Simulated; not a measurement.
Na started on a Zn site and Zn started on a Ge site, 9.76 Å apart on the ideal sites in chalcopyrite ZnGeAs2, 64 atoms, charge 0

Level of theory: DFT, PBEsol, PAW, plane waves.

Command:

```sh
dft run in.yaml --threads 8 --pin off --max-ram 118750MiB --runs-dir r --events-out ev --progress --plain --backend cuda --devices 0,
```

The input less its lattice and atoms (starting moments on atoms near the defect: 1 μB in all):

```yaml
crystal:
  symmetry: { detect: false }
kpoints:
  mp_grid: { grid: [1, 1, 1], shift: [0.25, 0.25, 0.25] }
hamiltonian:
  xc: pbesol
magnetization:
  spin_polarized: true
scf:
  occupations: { method: fermi_dirac, width: 0.01 }
relax:
  f_tol: 0.03
  max_steps: 80
  escape_saddle: false
  adjacent_minimum: "off"
output:
  forces: true
  eigenvalues: true
  populations: true
```

Start:

```
Zn Na Ge As
1.0
    11.30935   -0.00115   -0.00026
    -0.00115   11.30935   -0.00026
    -0.00026   -0.00026   11.18436
Zn Na Ge As
16 1 15 32
Cartesian
  0.0250 0.0146 0.0107
  11.2994 5.6837 11.1801
  5.6727 0.0050 11.1691
  5.6427 5.6392 0.0161
  0.0032 2.8152 2.7459
  0.0005 8.4521 2.8061
  5.6354 8.5046 2.7941
  2.8258 11.2876 8.3987
  2.8224 5.6261 8.4139
  8.5072 0.0082 8.3966
  8.4789 5.6348 8.3845
  0.0149 8.4806 8.3967
  2.8051 2.8348 5.6169
  2.8013 8.4828 5.6060
  8.4955 2.8623 5.5984
  8.5036 8.4916 5.6095
  5.6620 2.8333 2.7927
  11.2888 11.2729 5.6066
  0.0064 5.6469 5.5796
  5.6676 0.0029 5.6044
  5.6286 5.6312 5.6069
  2.8188 0.0263 2.8244
  2.8036 5.6752 2.7769
  8.4620 11.2912 2.8019
  8.4664 5.6686 2.7852
  2.8219 2.8169 11.1833
  2.8603 8.5087 0.0287
  8.4985 2.8029 0.0287
  8.5302 8.4446 0.0170
  11.2882 2.8566 8.3884
  5.6605 2.8263 8.3890
  5.6260 8.4680 8.3462
  1.4079 1.3943 1.3886
  1.3876 7.0670 1.4099
  7.0528 1.4023 1.3611
  7.0905 7.0582 1.3915
  1.4015 1.4164 7.0035
  1.3898 7.0542 6.9880
  7.0793 1.3910 6.9786
  7.0523 7.0802 7.0011
  4.2691 4.2220 1.3841
  4.2728 9.8964 1.4058
  9.9190 4.2465 1.4217
  9.9059 9.8831 1.3635
  4.2154 1.4132 4.1939
  4.2515 7.0928 4.2029
  9.9300 1.4351 4.1925
  9.8954 7.0990 4.1791
  1.4036 4.2364 4.1770
  1.4037 9.9099 4.2187
  7.0150 4.2773 4.2135
  7.0807 9.9082 4.1883
  4.2472 4.2609 6.9552
  4.2163 9.8803 6.9747
  9.8684 4.2514 6.9817
  9.9000 9.9492 6.9592
  1.3871 4.2754 9.7724
  1.4006 9.9016 9.7751
  7.0460 4.2098 9.7704
  7.0709 9.9173 9.7743
  4.2418 1.4416 9.7908
  4.2286 7.0616 9.7698
  9.8884 1.4404 9.7979
  9.9251 7.0611 9.7563
```

Steps:

```json
{"step": "start", "energy less the first (eV)": "0.000", "largest force component (eV/Å)": "1.480"}
{"step": "1", "energy less the first (eV)": "-0.898", "largest force component (eV/Å)": "0.248"}
{"step": "2", "energy less the first (eV)": "-0.983", "largest force component (eV/Å)": "0.091"}
{"step": "3", "energy less the first (eV)": "-0.996", "largest force component (eV/Å)": "0.084"}
{"step": "4", "energy less the first (eV)": "-1.004", "largest force component (eV/Å)": "0.023"}
```

A structure on the way, about -0.90 eV from the start:

```
Zn Na Ge As
1.0
    11.30935   -0.00115   -0.00026
    -0.00115   11.30935   -0.00026
    -0.00026   -0.00026   11.18436
Zn Na Ge As
16 1 15 32
Direct
  0.00471 0.99885 0.99896
  0.99624 0.50240 0.99823
  0.50185 0.99740 0.99704
  0.49678 0.50250 0.99913
  0.99996 0.24972 0.24587
  0.99993 0.74670 0.24993
  0.49739 0.75132 0.25059
  0.24813 0.99671 0.75315
  0.24910 0.49966 0.74997
  0.75171 0.99782 0.74875
  0.75136 0.50056 0.75134
  0.99999 0.74903 0.75155
  0.24684 0.24992 0.50353
  0.24823 0.74834 0.50113
  0.75226 0.25268 0.50138
  0.75117 0.75194 0.50177
  0.49969 0.24865 0.24783
  0.99710 0.99952 0.50057
  0.00562 0.50204 0.50022
  0.49976 0.99738 0.50346
  0.50365 0.50377 0.50388
  0.24702 0.99819 0.25351
  0.24680 0.50520 0.24909
  0.75370 0.99709 0.24942
  0.75218 0.50510 0.25402
  0.24924 0.25288 0.99684
  0.24863 0.75740 0.99871
  0.75484 0.24771 0.99598
  0.75243 0.74769 0.00095
  0.00025 0.25240 0.74723
  0.50157 0.25130 0.75353
  0.50047 0.75061 0.75160
  0.12502 0.12491 0.12345
  0.12231 0.62731 0.12040
  0.63416 0.11639 0.11575
  0.62344 0.62454 0.12597
  0.12458 0.12266 0.62661
  0.12382 0.62651 0.62662
  0.62529 0.12538 0.62536
  0.62694 0.62828 0.62868
  0.36635 0.38317 0.11991
  0.37594 0.87583 0.12654
  0.87348 0.37593 0.12608
  0.87879 0.87299 0.12277
  0.36736 0.11730 0.38353
  0.37551 0.62536 0.37622
  0.87496 0.12777 0.37290
  0.87740 0.62849 0.37837
  0.12444 0.37288 0.37217
  0.12078 0.87135 0.37641
  0.62861 0.38222 0.38002
  0.62469 0.87406 0.37382
  0.37582 0.37561 0.62355
  0.37154 0.87191 0.62687
  0.87456 0.37817 0.62335
  0.87549 0.87472 0.62366
  0.12196 0.37844 0.87300
  0.12167 0.87225 0.87182
  0.62602 0.37745 0.87610
  0.62732 0.87360 0.87447
  0.37352 0.12375 0.87356
  0.37064 0.62676 0.87405
  0.87858 0.12203 0.87090
  0.87342 0.62568 0.87308
```

End:

```
Zn Na Ge As
1.0
    11.30935   -0.00115   -0.00026
    -0.00115   11.30935   -0.00026
    -0.00026   -0.00026   11.18436
Zn Na Ge As
16 1 15 32
Direct
  0.00638 0.99979 0.99652
  0.99601 0.50135 0.99794
  0.49623 0.99882 0.99877
  0.50290 0.50295 0.99961
  0.00133 0.24964 0.24972
  0.99924 0.74781 0.25021
  0.49866 0.75042 0.24966
  0.24881 0.99916 0.75510
  0.25077 0.50085 0.74736
  0.74997 0.99991 0.74746
  0.75134 0.49933 0.75232
  0.99906 0.74995 0.74859
  0.24749 0.25503 0.50306
  0.24918 0.74879 0.50277
  0.74792 0.25385 0.49819
  0.74943 0.75589 0.50135
  0.49484 0.23598 0.24303
  0.99720 0.00073 0.50144
  0.00484 0.50265 0.50154
  0.49983 0.99761 0.50350
  0.50493 0.50382 0.50114
  0.24602 0.99691 0.25276
  0.24673 0.50658 0.24816
  0.75738 0.99689 0.24804
  0.75353 0.50437 0.25515
  0.24782 0.25534 0.99930
  0.24873 0.75582 0.99752
  0.75691 0.24945 0.99765
  0.75208 0.74955 0.99961
  0.00041 0.25188 0.74590
  0.50076 0.25066 0.75219
  0.50192 0.74897 0.75234
  0.12398 0.12555 0.12516
  0.12054 0.62827 0.12053
  0.63988 0.11060 0.11083
  0.62509 0.62565 0.12744
  0.12661 0.12313 0.62571
  0.12437 0.62572 0.62831
  0.62528 0.12679 0.62498
  0.62815 0.62685 0.62762
  0.36663 0.38686 0.11830
  0.37456 0.87452 0.12725
  0.87603 0.37587 0.12767
  0.88182 0.87205 0.12245
  0.36062 0.11298 0.39017
  0.37496 0.62652 0.37655
  0.87409 0.12787 0.37497
  0.87719 0.62942 0.37941
  0.12430 0.37492 0.37234
  0.11940 0.87018 0.37742
  0.62587 0.38044 0.37478
  0.62372 0.87436 0.37186
  0.37732 0.37602 0.62474
  0.37339 0.87211 0.62944
  0.87406 0.37583 0.62235
  0.87433 0.87451 0.62633
  0.12155 0.37766 0.87203
  0.12137 0.87129 0.87066
  0.62644 0.37464 0.87690
  0.62509 0.87640 0.87590
  0.37265 0.12654 0.87555
  0.37345 0.62405 0.87583
  0.87846 0.12266 0.87069
  0.87321 0.62515 0.87308
```

The calculation finished and met its thresholds.

Time: 17 s of wall time on one NVIDIA GB300 with 8 processor threads, on a host shared with other runs; peak host memory 2.5 GiB.

**Question.** How much energy did the relaxation gain, and which atom moved most?

**Answer.** 1.00 eV in 4 steps, from a start with small random displacements; atom 35 (As) moved 0.27 Å, the median atom 0.05 Å (drift of the whole cell removed).

The moment started at 1 μB and ended at 0.9 μB; no other spin state is shown. The one k point has no symmetry partners, which can distort the end along one axis.
